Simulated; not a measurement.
**Forms of Ta2SiO3: one energy to predict**

The calculation used DFT PBE, scalar-relativistic, plane waves, PAW. Settings: cutoff 420 eV, Γ-centred meshes spaced at most about 0.3 Å⁻¹, and about 0.25 Å⁻¹ or finer for metals (2π included), Gaussian smearing. No spin polarisation.

Temperature and zero-point effects are left out. Rows are sorted by volume; energies count from the lowest form computed. Coordination counts O atoms around Si and Ta (those within 1.25 times the shortest such distance or 1.15 times the sum of covalent radii; a plus sign parts nearer from farther groups; the shortest distance is added where it is long for a bond; a slash parts the counts of unlike sites). The table shows 5 of 8 forms computed.

```tsv
row	form	source	atoms	coordination	V (Å³/atom)	gap on mesh (eV)	ΔE (meV/atom)
1	Imm2	invented	6	Ta 5, Si 6+2 from 2.7 Å	12.1	0	76
2	Amm2	invented	6	Ta 4/5, Si 11 from 3.0 Å	14.1	0	188
3	P-1	invented	12	Ta 4, Si 2+4 from 3.0 Å	14.3	0	0
4	R-3m	invented	6	Ta 3, Si 6 from 2.8 Å	16.4	0	672
5	P4/mmm	invented	6	Ta 4+4, Si 8 from 4.7 Å	16.5	0	?
```

The cell of row 5:

```
CELL_PARAMETERS angstrom
2.71710 0.00000 0.00000
0.00000 2.71710 0.00000
0.00000 0.00000 13.39356
ATOMIC_POSITIONS crystal
Ta 0.50000 0.50000 0.39257
Ta 0.50000 0.50000 0.60743
Si 0.50000 0.50000 0.00000
O 0.00000 0.00000 0.68266
O 0.00000 0.00000 0.31734
O 0.00000 0.00000 0.50000
```

Problem. How far above the lowest form does the open row lie?

Solution. 0.61 eV/atom, which puts it above row 2 and below row 4. The shortest distance is 2.17 Å (Ta–O) in row 5 and 1.90 Å (Ta–O) in the lowest form (row 3). The lowest form (row 3) holds Si–Si chains (shortest 2.52 Å); in row 5 the shortest Si–Si distance is 2.72 Å, near bonding range too. Shaken at random and relaxed again, this cell came back.

An observed structure of this formula, if there is one, may be missing.

Weakly bound directions are ill-defined at this level, which has no dispersion term (P4/mmm), and this can change margins and order among such cells. Spin–orbit coupling, which can matter for Ta, is left out. Cells without such a test can be saddle points. Some candidate types were left out of the draw beforehand, so a known form may be missing.
